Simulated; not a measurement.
## Two states of CaPdNF5

```
CELL_PARAMETERS angstrom
2.74306 4.68654 -0.00910
-2.42665 4.50386 0.11113
-2.64479 1.49559 5.11111
ATOMIC_POSITIONS crystal
Ca 0.49877 0.00538 0.50077
F 0.26074 0.83433 0.80122
F 0.89677 0.45042 0.79444
N 0.63676 0.12518 0.77016
F 0.74191 0.14126 0.21148
F 0.10306 0.54853 0.19829
F 0.37768 0.89337 0.20644
Pd 0.97657 0.01522 0.99294
```

The numbers come from plane-wave PAW DFT: PBE, 420 eV, 4×5×4 (shifted by 0, 0, 0.5 steps) k points, fermi-dirac occupations (width 0.0134 eV). Nothing was relaxed.

State A: N4 up (collinear spin). State B: no moments (no spin polarisation).

Q: Which state is lower, and how do they differ?

A: State A is lower by 147.0 meV an atom at zero smearing; in free energy at this smearing B lies +146.2 meV an atom from A.

```tsv
state	free energy (meV/atom)	largest moment in a small sphere (μB)	net moment (μB/cell)	gap on mesh (eV)	pressure (GPa)	largest force (eV/Å)
A	0.0	1.31	2.00	1.82	8.0	4.37
B	146.2	0.00	0.00	metal	6.8	4.16
```

Origin: a cell with a point defect, so it need not be a known compound. Caveats: an odd or shifted mesh can miss the band edges, so this level's true gap may be smaller; atoms or cell far from equilibrium; the Fermi level lies in a narrow band between gaps, which spin or distortion may split; the k mesh is coarse if the cell is a metal.

Timing: of two timed runs behind this (inputs of 8 atoms), the shorter needed 17 s of wall time and the longer 45 s, on one thread (processor not recorded). The program was a development build.
